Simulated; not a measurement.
Structures of Ba2Al3C: which is lowest?

Plane-wave DFT with scalar-relativistic PAW potentials, cutoff 500 eV, Γ-centred meshes chosen by cell and gap, Gaussian smearing with energies taken to zero width. Every cell was relaxed (cell and atoms) in a run of its own, within the symmetry of its start. Functional: r2SCAN.

Relaxed structures (starts from databases or built by putting these elements on another compound's sites):
A. P6_3/mmc, 12 atoms in the computed cell, a = 3.354 Å, c = 28.423 Å; sites (symmetry × multiplicity) Ba 3m. × 4, Al -3m. × 2 + 3m. × 4, C -6m2 × 2; start: built
B. P6/mmm, 6 atoms in the computed cell, a = 5.394 Å, c = 6.743 Å; sites (symmetry × multiplicity) Ba -6m2 × 2, Al mmm × 3, C 6/mmm × 1; start: built

Task: Rank them by energy. Could pressure change the order?

Result:
```tsv
structure	group	E − E(lowest) (meV/atom)	V (Å³/atom)	gap on mesh (eV)
A	P6_3/mmc	0.0	23.07	0.00
B	P6/mmm	435	28.32	0.00
```

A is lowest, 435 meV/atom under B. The lowest is also the densest of these, so pressure wouldn't bring one of the others in at first order. Other structures may lie lower than all of these, and vibrations aren't counted.

Spin-orbit coupling is left out, which matters for the bands of heavy elements.

Time and hardware: of two timed runs behind this (r2SCAN cell relaxation; inputs of 6 to 12 atoms), the shorter took 2.2 min of wall time and the longer 5.4 min, on one thread of Arm Neoverse V1. The hosts were shared, so the times are rough. The program was a development build.
